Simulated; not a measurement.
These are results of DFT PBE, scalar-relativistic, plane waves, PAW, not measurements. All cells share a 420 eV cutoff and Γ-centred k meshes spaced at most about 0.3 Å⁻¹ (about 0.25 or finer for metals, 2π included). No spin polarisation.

These are static total energies at zero pressure.

Two relaxed structures of GaSe3:

A.

```
Ga Se
1.0
     5.52701    0.00000    0.00000
     0.00000    5.52701    0.00000
     0.00000    0.00000    5.52701
Ga Se
2 6
Direct
  0.00000 0.00000 0.00000
  0.50000 0.50000 0.50000
  0.00000 0.50000 0.25000
  0.00000 0.50000 0.75000
  0.25000 0.00000 0.50000
  0.75000 0.00000 0.50000
  0.50000 0.75000 0.00000
  0.50000 0.25000 0.00000
```

B.

```
Ga Se
1.0
    -3.45423    3.45423    4.94798
     3.45423   -3.45423    4.94798
     3.45423    3.45423   -4.94798
Ga Se
2 6
Direct
  0.50000 0.50000 0.00000
  0.00000 0.00000 0.00000
  0.38233 0.88233 0.26465
  0.88233 0.61767 0.50000
  0.75000 0.75000 0.00000
  0.61767 0.11767 0.73535
  0.11767 0.38233 0.50000
  0.25000 0.25000 0.00000
```

Question: Which would you expect to be lower, and how large is the difference?

Answer: B is lower, by 0.32 eV/atom. A has space group Pm-3n (No. 223), 21.1 Å³/atom and no gap on its mesh; B has space group I4/mcm (No. 140), 29.5 Å³/atom and no gap. Counting Se atoms around Ga (those within 1.25 times the shortest such distance or 1.15 times the sum of covalent radii; a plus sign parts nearer from farther groups; the shortest distance is added where it is long for a bond), A has Ga 12 from 3.1 Å and B has Ga 2+4. B holds Se–Se pairs (shortest 2.30 Å); in A the shortest Se–Se distance is 2.76 Å, near bonding range too. The lower one is the more open, so pressure narrows the difference. Even the lower one lies +0.10 eV/atom against the reference forms of the elements (uncorrected), so neither is stable at this level. In A, Ga has 12 Se at 3.09 Å; Se has 2 Se at 2.76 Å, 4 Ga at 3.09 Å and 8 Se at 3.38 Å. In B, around Ga lie 2 Se at 2.47 Å and 4 Se at 2.76 Å; around Se on a site of symmetry m2m lie 1 Se at 2.30 Å and 2 Ga at 2.76 Å; around Se on a site of symmetry 422 lie 2 Ga at 2.47 Å. Both come from invented guesses.

Cells relaxed within their symmetry can be saddle points.

B wins because it gives selenium the localised, directional bonds it favours. Its Se–Se pairs at 2.30 Å have single-bond length, and two Ga–Se contacts at 2.47 Å are of normal covalent length, though the four at 2.76 Å are weak. A instead spreads the bonding over twelve long Ga–Se contacts and evenly spaced Se chains, a packing better suited to intermetallics than to a chalcogenide.

Electron counting suggests why B still has no gap. One selenide ion and one Se₂ dianion per Ga would require Ga⁴⁺, whereas gallium normally gives up at most three electrons. The shortfall probably leaves holes in Se p states, which further Se–Se bonding could remove in a less symmetric structure.

The positive energy against the elements therefore speaks against these two arrangements, not against Ga–Se bonding as such: GaSe and Ga₂Se₃ are well-known semiconducting compounds that satisfy gallium's valence. The comparison ranks two candidates and doesn't identify the best structure at this composition.
